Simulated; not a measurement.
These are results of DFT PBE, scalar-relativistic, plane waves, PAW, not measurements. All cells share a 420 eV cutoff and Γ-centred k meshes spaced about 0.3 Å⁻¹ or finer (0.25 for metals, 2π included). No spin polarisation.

These are static total energies at zero pressure.

Two forms of Nb2WS2 were relaxed alike.

A.

```
Nb W S
1.0
     3.21984    0.00000    0.00000
    -1.60992    2.78847    0.00000
     0.00000    0.00000   10.89851
Nb W S
2 1 2
Direct
  0.33333 0.66667 0.19231
  0.66667 0.33333 0.80769
  0.00000 0.00000 0.00000
  0.66667 0.33333 0.33953
  0.33333 0.66667 0.66046
```

B.

```
Nb W S
1.0
     6.73889    0.00000    0.00000
     0.00000    6.73889    0.00000
     0.00000    0.00000    3.30014
Nb W S
4 2 4
Cartesian
  1.0260 4.3954 1.6501
  5.7129 2.3435 1.6501
  2.3435 1.0260 1.6501
  4.3954 5.7129 1.6501
  0.0000 0.0000 0.0000
  3.3694 3.3694 0.0000
  2.3365 5.7060 0.0000
  4.4024 1.0329 0.0000
  1.0329 2.3365 0.0000
  5.7060 4.4024 0.0000
```

**Question.** Which form is favoured at zero pressure, and by what margin per atom?

**Answer.** A is lower, by 165 meV/atom. A has space group P-3m1 (No. 164), 19.6 Å³/atom and no gap on its mesh; B has space group P4/mbm (No. 127), 15.0 Å³/atom and no gap. Counting S atoms around Nb and W (those within 1.25 times the shortest such distance or 1.15 times the sum of covalent radii, 1.27 where that leaves under three; the shortest distance is added where it exceeds 1.18 times the sum of covalent radii), A has Nb 3, W 6 from 4.1 Å and B has Nb 6, W 4. Both come from trial cells of a structure search, whose lowest cell (I4/mmm, 18.8 Å³/atom) lies 154 meV/atom below the lower of the two.

These runs have no spin–orbit coupling, which can matter for W. Cells relaxed within their symmetry can be saddle points. Some structure types and database cells were kept out of the candidates from the start, so a known form may be missing.

Time and hardware: 3 of the runs behind this (PBE cell relaxation; inputs of 5 to 10 atoms) took 2.3 to 12 min of wall time each, on one thread of Arm Neoverse N1. Launch command: `dft run input.yaml --threads 1 --pin off --max-ram 2560MiB --backend cpu --events-out ev --progress --plain --runs-dir out`. The hosts were shared, and the program was a development build.
